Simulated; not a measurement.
Level of theory: DFT PBE, scalar-relativistic, plane waves, PAW. Cutoff 420 eV, Γ-centred meshes of about 0.25 Å⁻¹ or finer for metals and 0.3 Å⁻¹ for insulators (2π included), Gaussian smearing. No spin polarisation.

Structures of Si2N, relaxed with PBE:

A.

```cif
data_structure
_symmetry_space_group_name_H-M 'R-3m:H'
_symmetry_Int_Tables_number 166
_cell_length_a 2.8634
_cell_length_b 2.8634
_cell_length_c 36.1915
_cell_angle_alpha 90.000
_cell_angle_beta 90.000
_cell_angle_gamma 120.000
_cell_volume 256.98
loop_
_atom_site_label
_atom_site_type_symbol
_atom_site_symmetry_multiplicity
_atom_site_Wyckoff_symbol
_atom_site_fract_x
_atom_site_fract_y
_atom_site_fract_z
_atom_site_occupancy
Si1 Si 6 c 0.33333 0.66667 0.90476 1
Si2 Si 6 c 0.33333 0.66667 0.97189 1
N1 N 6 c 0.00000 0.00000 0.88877 1
```

B.

```cif
data_structure
_symmetry_space_group_name_H-M 'P-3m1'
_symmetry_Int_Tables_number 164
_cell_length_a 2.8714
_cell_length_b 2.8714
_cell_length_c 11.7847
_cell_angle_alpha 90.000
_cell_angle_beta 90.000
_cell_angle_gamma 120.000
_cell_volume 84.15
loop_
_atom_site_label
_atom_site_type_symbol
_atom_site_symmetry_multiplicity
_atom_site_Wyckoff_symbol
_atom_site_fract_x
_atom_site_fract_y
_atom_site_fract_z
_atom_site_occupancy
Si1 Si 2 d 0.33333 0.66667 0.29107 1
Si2 Si 2 d 0.33333 0.66667 0.08658 1
N1 N 2 d 0.66667 0.33333 0.33939 1
```

With PBE the energies per atom relative to A are: B +22 meV.

Question: Does r2SCAN, as single points on these cells at 500 eV, keep the order?

Answer: The order stays A < B.

```json
{"cell": "A", "group": "R-3m", "coarse PBE screen (meV/atom, to 10)": "0", "PBE, fine mesh (meV/atom)": "0", "r2SCAN at the PBE cell (meV/atom)": "0", "r2SCAN pressure (GPa)": "-3.0", "gap PBE (eV)": "0.00", "gap r2SCAN (eV)": "0.00"}
{"cell": "B", "group": "P-3m1", "coarse PBE screen (meV/atom, to 10)": "20", "PBE, fine mesh (meV/atom)": "22", "r2SCAN at the PBE cell (meV/atom)": "23", "r2SCAN pressure (GPa)": "-3.2", "gap PBE (eV)": "0.00", "gap r2SCAN (eV)": "0.00"}
```

Energies count from A, gaps are read on the mesh, and pressure is positive in compression.

The k mesh leaves some 4 meV/atom of noise in the energy of each metallic cell. No dispersion correction is applied, so the spacing and binding between layers, chains or molecules are poorly described (R-3m, P-3m1), and this can change margins and order among such cells. Trial moments fell under 0.15 μB along the way in R-3m and P-3m1; another start might hold them. With atoms moved at random, B went lower on a coarse mesh, which no converged run confirmed. Other cells relaxed within their symmetry can be saddle points.

Wall-clock times with 6 atoms in the input, where recorded: PBE single point (4 runs), 2.5 to 6.3 s each; r2SCAN single point (2 runs), 6 to 15 s each; PBE cell relaxation (2 runs), 16 to 43 s each. They ran on one thread of AMD EPYC 9R45 (Zen 5). Launch command: `dft run input.yaml --threads 1 --pin off --max-ram 2560MiB --backend cpu --events-out ev --progress --plain --runs-dir out`. The times give a sense of scale, and aren't a controlled comparison. The hosts were shared, and the program was a development build.
